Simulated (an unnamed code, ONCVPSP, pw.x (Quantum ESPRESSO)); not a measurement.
# From atom to crystal: ONCV potential for Mo

ONCVPSP 4.0.1.1 (patched build) input, shortened (lines: element, Z, core and valence counts, functional; n l f; lmax; l rc ep ncon nbas qcut; lloc lpopt rc5 dvloc0; l nproj debl; icmod fcfact rcfact), PBE, scalar-relativistic:

```
  Mo 42.00    6    4        4      upf
    1    0    2.00
    2    0    2.00
    2    1    6.00
    3    0    2.00
    3    1    6.00
    3    2   10.00
    4    0    2.00
    4    1    6.00
    4    2    5.00
    5    0    0.75
    3
    0    1.95    0.00    4    7    5.50
    1    1.60    0.00    5    9    7.90
    2    1.95    0.00    5    9    8.60
    3    1.75    0.27    4    8    7.30
    4    5    1.45   -1.00
    0    2    2.20
    1    2    2.90
    2    2    3.70
    3    2    0.40
    0    0.00    0.00
```

Atomic tests: cutoffs needed: 24 Ha and 30 Ha (the cutoffs (Ha) at which the residual kinetic energy of the hardest occupied pseudo-wave falls to 1 and 0.1 mHa per electron); ghost test: no bound ghost flagged; no localised positive-energy state flagged; largest excitation error: -1.7 meV (all-electron minus pseudo) for 4s2 4p6 4d5 5s0, out of 4 test configurations.

Crystal test: fcc Mo in pw.x 7.5, no spin, 14³ k-points, Fermi–Dirac smearing 0.01 Ry, cutoffs 70/280 Ry. The reference is all-electron LAPW (unnamed code) with the same functional, mesh and smearing; V0 and B0 come from Birch–Murnaghan fits to the pressures at five volumes. Errors are pseudo minus all-electron; Δ is the rms difference of the E(V) curves that follow from these fits, minima aligned, over ±6 % about the mean V0. Mesh and smearing are coarse, so the numbers serve the comparison and aren't converged zero-temperature values; the lattice is a test structure that the element need not adopt.

All-electron: a0 = 4.005 Å (V0 = 16.06 Å³/atom), B0 = 235.3 GPa.

Question: How far does the potential miss the all-electron equation of state?

Answer: mean pressure error (GPa): -0.12; a0 (Å): 4.004; a0 error (%): -0.02; B0 error (%): +0.0; Δ (meV/atom): 0.4.

| V (Å³/atom) | P all-electron (GPa) | P pseudo (GPa) |
| --- | --- | --- |
| 15.226 | 13.93 | 13.77 |
| 15.626 | 6.76 | 6.63 |
| 16.027 | 0.44 | 0.32 |
| 16.428 | -5.13 | -5.25 |
| 16.828 | -10.04 | -10.15 |

Question: At the middle volume, how do free energy and pressure move when the wave cutoff is lowered (ecutrho kept at four times it)?

Answer:

```csv
cutoff (Ry),shift of F (meV/atom),shift of P (GPa)
32,+1823.2,-42.09
42,+485.8,-21.25
56,+27.1,-2.77
```

Input at the middle volume:

```
&control
  calculation='scf', prefix='x', pseudo_dir='./', outdir='./tmp', tstress=.true., disk_io='none'
/
&system
  ibrav=0, nat=1, ntyp=1, ecutwfc=70, ecutrho=280, nbnd=15,
  occupations='smearing', smearing='fd', degauss=0.01
/
&electrons
  conv_thr=1e-09, mixing_beta=0.4, electron_maxstep=70
/
ATOMIC_SPECIES
Mo 1.0 Mo.UPF
CELL_PARAMETERS angstrom
  0.00000000 2.00112437 2.00112437
  2.00112437 0.00000000 2.00112437
  2.00112437 2.00112437 0.00000000
ATOMIC_POSITIONS crystal
Mo 0.0000 0.0000 0.0000
K_POINTS automatic
14 14 14 0 0 0
```

```bash
pw.x < Mo.scf.in > Mo.scf.out
```

Lines of the output:

```
Message from routine setup:
     using ibrav=0 with symmetry is DISCOURAGED, use correct ibrav instead
     lattice parameter (alat)  =       5.3480  a.u.
     unit-cell volume          =     108.1556 (a.u.)^3
     number of electrons       =        14.00
     number of Kohn-Sham states=           15
     kinetic-energy cutoff     =      70.0000  Ry
     charge density cutoff     =     280.0000  Ry
     scf convergence threshold =      1.0E-09
     Exchange-correlation= PBE
     number of k points=   104  Fermi-Dirac smearing, width (Ry)=  0.0100
     iteration #  1     ecut=    70.00 Ry     beta= 0.40
     total energy              =    -137.20325298 Ry
     estimated scf accuracy    <       0.27883102 Ry
     iteration #  2     ecut=    70.00 Ry     beta= 0.40
     total energy              =    -137.22216726 Ry
     estimated scf accuracy    <       0.02110735 Ry
     iteration #  3     ecut=    70.00 Ry     beta= 0.40
     total energy              =    -137.22579232 Ry
     estimated scf accuracy    <       0.00112044 Ry
     iteration #  4     ecut=    70.00 Ry     beta= 0.40
     total energy              =    -137.22584157 Ry
     estimated scf accuracy    <       0.00024123 Ry
     iteration #  5     ecut=    70.00 Ry     beta= 0.40
     total energy              =    -137.22588748 Ry
     estimated scf accuracy    <       0.00000130 Ry
     iteration #  6     ecut=    70.00 Ry     beta= 0.40
     total energy              =    -137.22588803 Ry
     estimated scf accuracy    <       0.00000022 Ry
     iteration #  7     ecut=    70.00 Ry     beta= 0.40
     total energy              =    -137.22588805 Ry
     estimated scf accuracy    <       0.00000002 Ry
     iteration #  8     ecut=    70.00 Ry     beta= 0.40
     total energy              =    -137.22588806 Ry
     estimated scf accuracy    <          1.7E-09 Ry
     iteration #  9     ecut=    70.00 Ry     beta= 0.40
     the Fermi energy is    20.2408 ev
!    total energy              =    -137.22588806 Ry
     estimated scf accuracy    <          4.1E-12 Ry
     smearing contrib. (-TS)   =      -0.00581265 Ry
     The total energy is F=E-TS. E is the sum of the following terms:
     one-electron contribution =     -21.52111913 Ry
     hartree contribution      =      18.81828887 Ry
     xc contribution           =     -15.70002069 Ry
     ewald contribution        =    -118.81722445 Ry
     convergence has been achieved in   9 iterations
          total   stress  (Ry/bohr**3)                   (kbar)     P=        3.20
     Message from routine punch:
     Nothing written, as per user request (disk_io='none')
```

The run at the middle volume (104 k-points, 9 iterations) took about 42 s on one core of a shared host (Neoverse-N1, 64 threads, 124 GiB, load 39).
